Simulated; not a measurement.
# TlPt: reading a single point

```
Tl Pt
1.0
     2.81003    4.88574    0.00257
    -2.82572    4.89480    0.00331
    -0.00062    0.00281    4.66943
Tl Pt
3 3
Direct
  0.46546 0.51842 0.94985
  0.54465 0.95719 0.01474
  0.00387 0.51543 0.99193
  0.02882 0.00378 0.02774
  0.31542 0.34650 0.48965
  0.64985 0.64998 0.48714
```

Single point with r2SCAN, no spin polarisation. Cutoff 500 eV, PAW datasets, 4×4×4 Γ-centred k mesh, fermi-dirac filling (width 0.1 eV).

(1) What does the stress say?

(2) Is it stable against the elements?

(3) Is there a gap?

(4) What do density and ELF say about some of the short contacts?

Origin: a known structure type with other elements, at an estimated volume, so it need not be a known compound. Caveats: the k mesh is coarse if the cell is a metal; atoms or cell far from equilibrium.

## Answers

(1) The pressure is 11.0 GPa (compression positive), so with the atoms held at these fractions the cell would first expand; the forces are large, so a full relaxation may end otherwise. The principal stresses 0.6, 14.3, 18.1 GPa differ, so its shape would change too.

(2) 0.81 eV an atom against the elements' usual phases (free molecules for gases, crystals otherwise, with no correction for O₂ or N₂), so at this geometry it isn't bound against them. Relaxing would lower it.

(3) It is a metal, with about 3.1 states/eV a cell as the mean within 0.25 eV of the Fermi level, mostly Pt d (45 %), Tl p (30 %) and Pt s (14 %).

(4) Tl–Tl at 2.54 Å: least valence density 0.50 e/Å³ and ELF 0.25 there. Tl–Pt at 2.64 Å: least valence density 0.46 e/Å³ and ELF 0.28 there. Pt–Pt at 3.12 Å: least valence density 0.22 e/Å³ and ELF 0.22 there. Both are smooth PAW fields, read partly inside the augmentation spheres.

Timing: the run behind this (6 atoms in its input) needed 73 s (wall time) on one thread (processor not recorded). The program was a development build.
